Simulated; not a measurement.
## Structure optimisation: yttrium, fcc

Method: DFT, revPBE, plane waves (420 eV) with PAW, scalar-relativistic. (PAW data from PBE, frozen cores regenerated.)

k-point mesh 11×11×11, Fermi-Dirac smearing 0.1 eV, no spin polarisation. Cell and atoms relax.

Starting structure:

```yaml
crystal:
  lattice:
    - [0.0, 2.5461215815, 2.5461215815]
    - [2.5461215815, 0.0, 2.5461215815]
    - [2.5461215815, 2.5461215815, 0.0]
  atoms:
    - { symbol: "Y", position: [0.0, 0.0, 0.0] }
hamiltonian:
  xc: revpbe
  pseudopotentials:
    kind: paw
    paw:
      "Y": "pseudopotentials/Y.paw"
basis:
  ecutwfc: 420
  fft_grid_basis: typed
kpoints:
  mp_grid: { grid: [11, 11, 11], shift: [0, 0, 0] }
magnetization:
  spin_polarized: false
scf:
  occupations: { method: fermi_dirac, width: 0.1 }
relax:
  max_steps: 60
  f_tol: 0.01
  cell: {}
```

Question: What cell does the relaxation end in?

Answer: Fm-3m with a = 5.121 Å; 33.57 Å³ per atom against 33.01 at the start (1.7 %).

Question: How much energy does the relaxation gain?

Answer: 1.1 meV per atom.

Cost: the revPBE relaxation behind this took 2 s of wall time on 2 threads of Arm Neoverse V1. The host was shared with other jobs. The program was a development build.
